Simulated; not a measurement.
Ag on a Sb site + Sb on an Ag site in LaAgSb2

Computed with a plane-wave PAW code (scalar-relativistic, PAW set soft_2): r2SCAN, no spin polarisation, 500 eV cutoff, k-mesh 3×3×2 shifted by half a step.

The relaxed host crystal (no gap at this level of theory):

```
CELL_PARAMETERS angstrom
4.40295 0.00000 0.00000
0.00000 4.40295 0.00000
0.00000 0.00000 11.09760
ATOMIC_POSITIONS crystal
La 0.50000 0.00000 0.23819
La 0.00000 0.50000 0.76181
Ag 0.00000 0.00000 0.50000
Ag 0.50000 0.50000 0.50000
Sb 0.00000 0.00000 0.00000
Sb 0.50000 0.50000 0.00000
Sb 0.50000 0.00000 0.66722
Sb 0.00000 0.50000 0.33278
```

Supercell of 32 atoms, rows of the matrix [[-2,0,0],[0,-2,0],[0,0,1]] times the cell vectors; Ag on a Sb site at (0.000, 0.000, 0.000); Sb on an Ag site at (0.000, -2.000, 0.500) in fractions of the cell above. Atoms are relaxed at the host's cell, from a start shaken by 0.03 Å near the defect.

Distances from the Ag atom (Å), by shell of the perfect crystal:

```csv
shell,perfect crystal,"relaxed, charge 0"
4 Sb,3.11,3.04
4 La,3.44,3.42
4 Sb,4.30,4.17
```

| charge | gap of the cell on the mesh (eV) |
| --- | --- |
| 0 | 0.00 |

Formation energy of the neutral defect: 2.44 eV; no atoms are exchanged with the outside, so it hangs on no chemical potential.

Caveats: small supercell, so energies and levels can be off by tenths of an eV; one random start near the defect, so other minima are possible.

Wall time of the runs, where recorded: r2SCAN single point (32 atoms), 20 s; r2SCAN cell relaxation (2 runs, 8 atoms), 29 to 55 s each; r2SCAN relaxation (32 atoms), 15 min. They ran on 8 threads of Arm Neoverse V1. Launch command: `dft run input.yaml --threads 8 --pin off --max-ram 14336MiB --backend cpu --events-out ev --progress --plain --runs-dir out`. This isn't a like-for-like benchmark. The machines were shared, and the program was a development build.
